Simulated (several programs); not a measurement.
**Many methods on one cell: BaF₂ (2H monolayer)**

BaF₂ (2H monolayer), relaxed with r2SCAN in the unnamed code, was computed with several methods. The sheet's in-plane cell has a = 3.943 Å, b = 3.943 Å (γ = 120.0°), and its outermost atoms lie 2.55 Å apart along the normal. Around Ba lie 6 F at 2.61 Å; around F lie 1 F at 2.55 Å and 3 Ba at 2.61 Å. (Calculated; spin-unpolarised; the phase may be known or hypothetical.)

```
CELL_PARAMETERS angstrom
3.94296 0.00000 0.00000
-1.97148 3.41470 0.00000
0.00000 0.00000 30.27983
ATOMIC_POSITIONS crystal
Ba 0.33333 0.66667 0.29723
F 0.66667 0.33333 0.33928
F 0.66667 0.33333 0.25518
```
The sheet repeats along a and b alone.

Gaps and times are for a single point on this cell. Times are rough, from shared hosts (AMD EPYC 7R13 Processor; Arm Neoverse V1; NVIDIA H100 80GB HBM3), and each method has its own mesh and cell size. PM6 (MOPAC), PM7 (MOPAC), GFN2-xTB (tblite) treat a cluster of cells at its zone centre, which samples few k points: where these miss a band edge, the gap comes out too large for that reason alone. Gaps from k meshes are read at a limited set of points (mesh, symmetry points, PBE's band edges), so each method's own least gap may be somewhat smaller. xTB and the PM methods were fitted mostly to molecules, and can miss a solid's gap by electronvolts. Minimal bases can be far off for gaps. Times of the plane-wave ladder aren't listed, since it ran on unlike processors and cards. d marks a direct gap, i an indirect one (no mark: not told apart), a dash a value that wasn't computed or didn't pass its checks.

| method | kind | gap (eV) | atoms computed | processor time |
| --- | --- | --- | --- | --- |
| PM7 (MOPAC) | semi-empirical | 6.17 | cluster | – |
| PM6 (MOPAC) | semi-empirical | 5.06 | cluster | – |
| GFN2-xTB (tblite) | tight binding | 2.12 | cluster | – |
| light PBE (260 eV and a coarse mesh) | light plane-wave | 5.80 i | 3 | 3.9 s |
| PBE+SOC | semilocal | 5.76 i | 3 | – |
| LDA | semilocal | 5.50 i | 3 | – |
| PBE/single zeta (GPAW) | small basis | 5.50 d | 3 | – |
| PBE | semilocal | 5.76 i | 3 | – |
| LC-ωPBE | hybrid | 13.11 i | 3 | – |
| PBE0 | hybrid | 8.45 i | 3 | – |
| HSE06 | hybrid | 7.68 i | 3 | – |
| r2SCAN0 | hybrid | 8.86 i | 3 | – |
| r2SCAN | semilocal | 6.41 i | 3 | – |
| HSE06+SOC | hybrid | 7.68 i | 3 | – |

Against HSE06 (7.68 eV) and with closed or daggered gaps left aside, the nearest gap at the points sampled is that of HSE06+SOC (0.00 eV) and the farthest that of GFN2-xTB (tblite) (-5.56 eV). HSE06 is only a yardstick of convenience: for gaps this wide it usually falls short of measured ones, so a larger value can be the better one.

Runs without a result: GFN1-xTB (tblite) (single point), GLLB-SC (GPAW) (single point).

Only the rows marked +SOC include spin-orbit coupling.
